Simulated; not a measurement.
The calculation used an electronic-structure code, DFT PBE, scalar-relativistic, plane waves, PAW. All cells share a 420 eV cutoff and Γ-centred k meshes spaced at most about 0.3 Å⁻¹ (2π included). No spin polarisation.

All energies are static (0 K, no zero-point motion).

Two relaxed structures of Y₃AlN₄:

A.

```
Y Al N
1.0
     3.33815    0.00000    0.00000
     0.00000    4.82421    0.00000
     0.00000    0.00000    6.67045
Y Al N
3 1 4
Direct
  0.50000 0.50000 0.24038
  0.00000 0.00000 0.50000
  0.50000 0.50000 0.75962
  0.00000 0.00000 0.00000
  0.00000 0.50000 0.50000
  0.50000 0.00000 0.77442
  0.00000 0.50000 0.00000
  0.50000 0.00000 0.22558
```

B.

```
Y Al N
1.0
     3.42235    0.00000    0.00000
     0.00000    6.68377    0.00000
    -0.12395    0.00000    4.95168
Y Al N
3 1 4
Direct
  0.49676 0.74456 0.48647
  0.96416 0.00000 0.99011
  0.49676 0.25544 0.48647
  0.17345 0.50000 0.93729
  0.97856 0.00000 0.50356
  0.44093 0.25615 0.01326
  0.00850 0.50000 0.56957
  0.44093 0.74386 0.01326
```

Question: Which form is favoured at zero pressure, and by what margin per atom?

Answer: B is lower, by 50 meV/atom. A has Y and Al ordered on rock salt sites, space group Pmmm (No. 47), 13.4 Å³/atom and a gap of 0.43 eV on its mesh; B has Y and Al ordered on rock salt sites, space group Pm (No. 6), 14.2 Å³/atom and a gap of 0.97 eV. Counting N atoms around Al and Y (those within 1.25 times the shortest such distance or 1.15 times the sum of covalent radii, 1.27 where that leaves under three), A has Y 6, Al 6 and B has Y 6, Al 3. The lower one is the more open, so pressure narrows the difference. In A, Y on a site of symmetry mm2 is surrounded by 6 N at 2.31–2.41 Å, 8 Y at 3.21–3.46 Å and 4 Al at 3.34 Å; around Al lie 4 N at 2.25 Å, 2 N at 2.41 Å, 10 Y at 3.34 Å and 2 Al at 3.34 Å; N on a site of symmetry mmm has 6 Y at 2.41 Å; 3 more sites not described. In B, around Y on a site of symmetry 1 lie 5 N at 2.35–2.46 Å, 1 N at 2.62 Å, 1 Al at 3.00 Å, 6 Y at 3.27–3.42 Å and 1 Al at 3.34 Å; Al is surrounded by 3 N at 1.89–1.90 Å, 2 Y at 3.00 Å, 2 N at 3.02 Å, 1 N at 3.20 Å, 4 Y at 3.34–3.43 Å, 2 Al at 3.42 Å and 1 N at 3.43 Å; N on a site of symmetry m has 6 Y at 2.37–2.54 Å; 3 more sites not described. Origin: A, invented; B, invented, then shaken at random and relaxed again. Shaken at random and relaxed again, A falls into B, 50 meV/atom lower, so it is a saddle point or a shallow minimum.

Kohn–Sham gaps at this level usually fall short of measured ones. Cells without such a test can be saddle points.
